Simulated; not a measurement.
**What a trial cell of Si3Ni relaxes into**

Level of theory: DFT PBE, scalar-relativistic, plane waves, PAW. Cutoff 420 eV, Γ-centred k mesh, Gaussian smearing, no spin polarisation in the final step.

Si3Ni was placed on the BiF3 (D0_3) structure type (Fm-3m, No. 225), with Ni in place of Bi, Si in place of F, at a guessed volume.

```
Si Ni
1.0
     0.00000    3.14384    3.14384
     3.14384    0.00000    3.14384
     3.14384    3.14384    0.00000
Si Ni
3 1
Direct
  0.50000 0.50000 0.50000
  0.25000 0.25000 0.25000
  0.75000 0.75000 0.75000
  0.00000 0.00000 0.00000
```

Cell and atoms relax at zero pressure; the relaxation can't lower the symmetry of the start. After a coarse first stage the cell is made exact in the group found at 0.06 Å.

The zero of energy is the elements' standard structures at the same level; no fitted shifts are applied.

Which crystal results?

It keeps Fm-3m (No. 225). The result has the BiF3 (D0_3) structure. Conventional cell: a = 5.974 Å. Si on Wyckoff site b (1 atom of the primitive cell) is coordinated by 8 Si at 2.59 Å and 6 Ni at 2.99 Å; Si on Wyckoff site c (2 atoms of the primitive cell) has 4 Ni at 2.59 Å, 4 Si at 2.59 Å and 6 Si at 2.99 Å; Ni is coordinated by 8 Si at 2.59 Å and 6 Si at 2.99 Å.

Space group Fm-3m (No. 225). a = 5.974 Å, b = 5.974 Å, c = 5.974 Å, α = 90.00°, β = 90.00°, γ = 90.00°
```tsv
atom	site	symmetry	x	y	z
Si	4b	m-3m	0.5000	0.0000	0.0000
Si	8c	-43m	0.2500	0.7500	0.7500
Ni	4a	m-3m	0.0000	0.0000	0.0000
```

What are its volume, energy, density and gap?

The volume per atom is 13.32 Å³ and the density is 4.45 g/cm³. The energy over the elements is 0.29 eV/atom and the gap on the 14×14×14 mesh is 0 eV (a metal).

The final run used a 14×14×14 mesh on its 4-atom cell and 0.10 eV smearing. For metals, differences of a few meV/atom aren't resolved. Symmetry constrained the relaxation, so the result can be a saddle point.

Cost: 3 runs of about 0.28 core-minutes in all, on Intel Xeon 6975P-C (Granite Rapids) (shared hosts).